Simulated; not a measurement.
# Calculated field gradients at the nuclei for Sr3Ti2O7 under strain

The cell is an entry of the Crystallography Open Database (COD), relaxed with PBE at fixed cell and then changed (z compressed by 2 %, ions relaxed).

```cif
data_structure
_symmetry_space_group_name_H-M 'P 1'
_symmetry_Int_Tables_number 1
_cell_length_a 10.3692
_cell_length_b 10.3692
_cell_length_c 10.3692
_cell_angle_alpha 158.327
_cell_angle_beta 158.327
_cell_angle_gamma 30.839
_cell_volume 151.96
loop_
_atom_site_label
_atom_site_type_symbol
_atom_site_fract_x
_atom_site_fract_y
_atom_site_fract_z
_atom_site_occupancy
Sr1 Sr 0.50000 0.50000 0.00000 1
Sr2 Sr 0.31559 0.31559 0.00000 1
Sr3 Sr 0.68441 0.68441 0.00000 1
Ti4 Ti 0.09818 0.09818 0.00000 1
Ti5 Ti 0.90182 0.90182 0.00000 1
O6 O 0.00000 0.00000 0.00000 1
O7 O 0.19521 0.19521 0.00000 1
O8 O 0.80479 0.80479 0.00000 1
O9 O 0.59642 0.09642 0.50000 1
O10 O 0.09642 0.59642 0.50000 1
O11 O 0.40358 0.90358 0.50000 1
O12 O 0.90358 0.40358 0.50000 1
```

Atoms are numbered from 1 in the order listed; like atoms form one site, named after its first atom.

All values are calculated (DFT, PBE, plane waves and PAW, scalar-relativistic, 420 eV cutoff, Γ-centred 11×11×11 k-points, Fermi–Dirac smearing 0.02 eV), not measured.

V_zz is the principal component of the electric field gradient with the largest magnitude, η = (V_xx − V_yy)/V_zz and C_Q = eQV_zz/h.

⁸⁷Sr: I = 9/2, Q = 305.0 mb; ⁴⁷Ti: I = 5/2, Q = 302.0 mb; 17O: I = 5/2, Q = -25.58 mb. Nuclear quadrupole moments: year-2017 set (Pyykkö).

```
site  atoms (order as listed)                                           first shell  V_xx, V_yy, V_zz (10²¹ V/m²)     η  C_Q (MHz)
 Sr1                        1                                   12 O at 2.74–2.76 Å            -0.62, -0.62, 1.25  0.00       9.21
 Sr2                     2, 3                                    9 O at 2.41–2.77 Å             3.00, 3.00, -5.99  0.00      -44.2
  Ti                     4, 5                                    6 O at 1.94–1.96 Å             0.77, 0.77, -1.54  0.00      -11.2
  O6                        6       2 Ti at 1.96 Å, angle 180°; also 4 Sr at 2.76 Å            -0.50, -0.50, 1.00  0.00     -0.621
  O7                     7, 8   1 Ti at 1.94 Å, 1 Sr at 2.41 Å; also 4 Sr at 2.77 Å             0.61, 0.61, -1.21  0.00      0.749
  O9            9, 10, 11, 12  2 Ti at 1.95 Å, angle 178°; also 4 Sr at 2.63–2.74 Å           -0.056, -1.28, 1.33  0.92     -0.825
```

An axis of threefold or higher order runs through Sr1, Sr2, Ti, O6 and O7, so V_zz lies along it and η is zero.

Without spin–orbit coupling (the program notes it for Sr) the gradients can shift by some per cent, and by up to a factor of two, as the program warns. At this changed cell the PBE pressure is 6 GPa.

Timing: the run behind this (12 atoms in its input) took 2 min (wall time) on 4 threads of Arm Neoverse V1, with a peak memory of 1.3 GiB. The command was `dft run input.yaml --threads 4 --pin off --max-ram 8192MiB --backend cpu --events-out ev --progress --plain --runs-dir out`. The host was shared with other jobs. The program was a development build.
